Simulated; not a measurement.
**Relaxation path: AlCu (CsCl type)**

DFT, PBE, PAW with the program's default frozen-core files, scalar-relativistic; a Γ-centred 13×13×13 k mesh, Fermi–Dirac smearing of 0.05 eV, no spin polarisation. The run relaxes cell and atoms at a target pressure of -0.12 GPa.

Command: `dft run input.yaml --threads 1 --pin off --max-ram 3584MiB --backend cpu --events-out ev --progress --plain --runs-dir out` It took 5.8 s on 1 thread of Intel(R) Xeon(R) 6975P-C (Granite Rapids), with other jobs on the host, peak memory 0.38 GiB.

PAW: frozen-core files, cutoff 420 eV; forces are relaxed below 0.005 eV/Å.

Each step lists its enthalpy F + pV a cell above the last geometry, the pressure, the cell vectors (Å), and Cartesian positions (Å) with forces (eV/Å).

The first step:

```
step 1  dH = 108.93 meV  P = -9.79 GPa
  cell 3.1059 0.0000 0.0000  0.0000 3.1059 0.0000  0.0000 0.0000 3.1059
  Cu 0.0000 0.0000 0.0000   0.0000 0.0000 0.0000
  Al 1.5529 1.5529 1.5529   0.0000 0.0000 0.0000
```

**Question.** Where does the relaxation end, and by which steps?

**Answer.** After 4 geometries, with conventional a, b, c = 2.992, 2.992, 2.992 Å, at 13.395 Å³/atom (-10.58 % against the start) in space group Pm-3m, with a shortest distance of 2.591 Å. The further steps:
```
step 2  dH = 2.81 meV  P = -1.95 GPa
  cell 3.0088 0.0000 0.0000  0.0000 3.0088 0.0000  0.0000 0.0000 3.0088
  Cu 0.0000 0.0000 0.0000   0.0000 0.0000 0.0000
  Al 1.5044 1.5044 1.5044   0.0000 0.0000 0.0000
step 3  dH = 0.14 meV  P = 0.40 GPa
  cell 2.9878 0.0000 0.0000  0.0000 2.9878 0.0000  0.0000 0.0000 2.9878
  Cu 0.0000 0.0000 0.0000   0.0000 0.0000 0.0000
  Al 1.4939 1.4939 1.4939   0.0000 0.0000 0.0000
step 4  dH = 0.00 meV  P = -0.11 GPa
  cell 2.9922 0.0000 0.0000  0.0000 2.9922 0.0000  0.0000 0.0000 2.9922
  Cu 0.0000 0.0000 0.0000   0.0000 0.0000 0.0000
  Al 1.4961 1.4961 1.4961   0.0000 0.0000 0.0000
step 5  dH = 1.36 meV  P = -0.12 GPa  (same geometry on a basis chosen anew; earlier energies don't compare to the last digit)
  cell 2.9922 0.0000 0.0000  0.0000 2.9922 0.0000  0.0000 0.0000 2.9922
  Cu 0.0000 0.0000 0.0000   0.0000 0.0000 0.0000
  Al 1.4961 1.4961 1.4961   0.0000 0.0000 0.0000
```
